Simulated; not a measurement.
Calculated ¹¹³In nuclear quadrupole resonance for InP3

Cell: a structure deposited in the COD whose atoms were relaxed with PBE, the cell held.

Space group R-3m:H (No. 166); a = 7.4490, c = 9.8850 Å, γ = 120.00°.

| site | Wyckoff | site symmetry | x | y | z |
| --- | --- | --- | --- | --- | --- |
| In | 6c | 3m | 0.0000 | 0.0000 | 0.2741 |
| P | 18h | .m | 0.1845 | 0.8155 | 0.6108 |

One atom of each set is listed; the run and its k-mesh use a cell of 8 atoms with edges of 5.42, 5.42, 5.42 Å.

All values are calculated (DFT, PBE, plane waves and PAW, with spin–orbit coupling, 420 eV cutoff, Γ-centred 9×9×9 k-points, Fermi–Dirac smearing 0.05 eV), not measured.

¹¹³In: I = 9/2, Q = 761.0 mb (year-2017 value). Static lattice, zero field.

Question: Predict the zero-field ¹¹³In lines of each site.

Answer: For I = 9/2 and η = 0 the lines are |C_Q|/24 times 1, 2, 3 and 4; η shifts the lowest up most.

| site | atoms | V_zz (10²¹ V/m²) | C_Q (MHz) | η | line frequencies (MHz) |
| --- | --- | --- | --- | --- | --- |
| In | 2 | 5.72 | 105 | 0.00 | 4.38, 8.77, 13.1, 17.5 |

Question: And for 115In (I = 9/2, Q = 772.0 mb) on In?

Answer: C_Q scales with Q to 107 MHz, with lines at 4.45, 8.89, 13.3, 17.8 MHz.

An axis of threefold or higher order runs through In, so V_zz lies along it and η is zero.

With no gap above 0.1 eV, as in a metal, the gradients converge slowly in k; expect changes of a tenth or more on a denser mesh.

The run took 3.3 min of wall time (3.2 min of CPU time) and 1.6 GiB at its peak, on 1 thread of Intel Xeon Platinum 8488C (Sapphire Rapids) (x86_64; 16 cores open to the job, memory cap 3.0 GiB, no GPU), a shared host with a load of 0.3 a core.
